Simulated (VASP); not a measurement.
# Lu: relaxed cell and band gap

Lu, P6_3/mmc (no. 194), 2 atoms in the cell. Tau-HCTH (libxc); PAW potentials Lu (PBE set).

## Input

INCAR.step1:
```
SYSTEM = Lu
PREC     = Accurate       ! precision mode
ENCUT    = 600            ! plane-wave cutoff, eV
EDIFF    = 1E-5           ! SCF threshold, eV
ISMEAR   = 1              ! smearing method
SIGMA    = 0.1            ! smearing width, eV
LREAL    = .False.        ! projectors in reciprocal space
LASPH    = .True.         ! aspherical terms in the spheres
GGA_COMPAT= .False.      
ALGO     = Normal         ! electronic algorithm
NELM     = 150            ! most SCF steps
ISIF     = 2              ! what is computed and relaxed
LWAVE    = .True.         ! write WAVECAR
LCHARG   = .False.        ! write CHGCAR
GGA      = PE             ! functional
KPAR     = 2             
```

INCAR.step2, as INCAR.step1 but for:
```
- EDIFF = 1E-5
- ISIF = 2
- LWAVE = .True.
- GGA = PE
+ EDIFF = 1E-7
+ ISIF = 3
+ LWAVE = .False.
+ METAGGA = LIBXC
+ LIBXC1 = MGGA_X_TAU_HCTH
+ LIBXC2 = GGA_C_TAU_HCTH
+ LMIXTAU = .True.
+ IBRION = 2
+ EDIFFG = -0.005
+ NSW = 60
+ ISTART = 1
```

INCAR.step3, as INCAR.step2 but for:
```
- NSW = 60
- ISTART = 1
+ NSW = 40
```

INCAR.step4, as INCAR.step3 but for:
```
- ISIF = 3
- IBRION = 2
- EDIFFG = -0.005
- NSW = 40
+ ISIF = 2
+ NBANDS = 32
```

KPOINTS:
```
k-points
0
Gamma
  9 9 5
```

KPOINTS_OPT:
```
path GMKGALHA,LM,KH
8
line-mode
reciprocal
 0.0000000000  0.0000000000  0.0000000000  G
 0.5000000000  0.0000000000  0.0000000000  M

 0.5000000000  0.0000000000  0.0000000000  M
 0.3333333333  0.3333333333  0.0000000000  K

 0.3333333333  0.3333333333  0.0000000000  K
 0.0000000000  0.0000000000  0.0000000000  G

 0.0000000000  0.0000000000  0.0000000000  G
 0.0000000000  0.0000000000  0.5000000000  A

 0.0000000000  0.0000000000  0.5000000000  A
 0.5000000000  0.0000000000  0.5000000000  L

 0.5000000000  0.0000000000  0.5000000000  L
 0.3333333333  0.3333333333  0.5000000000  H

 0.3333333333  0.3333333333  0.5000000000  H
 0.0000000000  0.0000000000  0.5000000000  A

 0.5000000000  0.0000000000  0.5000000000  L
 0.5000000000  0.0000000000  0.0000000000  M

 0.3333333333  0.3333333333  0.0000000000  K
 0.3333333333  0.3333333333  0.5000000000  H
```

POSCAR.step1:
```
Lu
1.0
    3.5031000000      0.0000000000      0.0000000000
   -1.7515500000      3.0337735920      0.0000000000
    0.0000000000      0.0000000000      5.5509000000
Lu
2
Direct
    0.6666666667      0.3333333333      0.7500000000
    0.3333333333      0.6666666667      0.2500000000
```

Commands (each step's output is kept before the next begins):
```
cat potpaw_PBE.64/Lu/POTCAR > POTCAR
cp INCAR.step1 INCAR
cp POSCAR.step1 POSCAR
mpirun -np 2 vasp_std > vasp.out
cp INCAR.step2 INCAR
mpirun -np 2 vasp_std > vasp.out
cp CONTCAR POSCAR
rm WAVECAR CHG
cp INCAR.step3 INCAR
mpirun -np 2 vasp_std > vasp.out
cp CONTCAR POSCAR
rm WAVECAR CHG
cp INCAR.step4 INCAR
mpirun -np 2 vasp_std > vasp.out
```

## Result

- Volume (Å³/atom): 29.18
- Change from the starting volume (fraction): -0.011
- Gap, path and mesh (eV): 0.00

Cell before and after relaxation:

|  | a (Å) | b (Å) | c (Å) | α (°) | β (°) | γ (°) |
|---|---|---|---|---|---|---|
| start | 3.503 | 3.503 | 5.551 | 90.00 | 90.00 | 120.00 |
| relaxed | 3.500 | 3.500 | 5.503 | 90.00 | 90.00 | 120.00 |

VASP 6.6.1 took 1228 s on 2 cores (Intel Xeon Platinum 8259CL @ 2.50GHz (Skylake/Cascade Lake)), a shared host.
